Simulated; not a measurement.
This input for ThCr2Si2-type ThAu2Si2 was spoiled on purpose:

```yaml
crystal:
  lattice:
    - [-2.1818262785, 2.1818262785, 5.087829203]
    - [2.1818262785, -2.1818262785, 5.087829203]
    - [2.1818262785, 2.1818262785, -5.087829203]
  atoms:
    - { symbol: Th, position: [0.0, 0.0, 0.0], spin: 2.0 }
    - { symbol: Au, position: [0.75, 0.25, 0.5] }
    - { symbol: Au, position: [0.25, 0.75, 0.5] }
    - { symbol: Si, position: [0.3860694267, 0.3860694267, 0.0] }
    - { symbol: Si, position: [0.6139305733, 0.6139305733, 0.0] }
basis:
  ecutwfc: 420
  ecutrho_ratio: 4
kpoints:
  mp_grid: { grid: [10, 10, 10] }
hamiltonian:
  xc: pbe
scf:
  occupations: { method: gaussian, width: 0.05 }
  max_iter: 75
output:
  forces: true
  stress: true
```

Launched as:
```sh
dft run input.yaml --threads 4 --pin off --max-ram 8192MiB --backend cpu --events-out ev --progress --plain --runs-dir out
```

**Question.** What is wrong with it?

**Answer.** A moment without spin polarisation. Against the sound input: crystal.atoms[0].spin: 2.0 (the cap on iterations is only a precaution).

What the program printed:

```
Error: inconsistent input (magnetization.spin_polarized): false but per-atom `spin:`, `per_species`, `initial_magnetization`, `magnetic_field`, or `spin_locking` is set
```

The input was refused before any iteration. Cost: 0.03 s on 4 threads of Arm Neoverse V2 (shared host), peak memory 0.029 GiB. The run before the change (PBE, 420 eV, 10×10×10 mesh) gave:

```tsv
run	P (GPa)	gap on the mesh (eV)	cell moment (μB)	largest force component (eV/Å)
sound	0.0	metal	–	0.003
```

The Crystallography Open Database holds a cell of this formula and space group, from which this one stands far in volume, proportions or bonds. The database's entry of this formula in the relaxed cell's space group, I4/mmm, has axes of 4.295 × 4.295 × 10.347 Å and 19.09 Å³/atom (1977), the relaxed one 4.364 × 4.364 × 10.176 Å and 19.38.
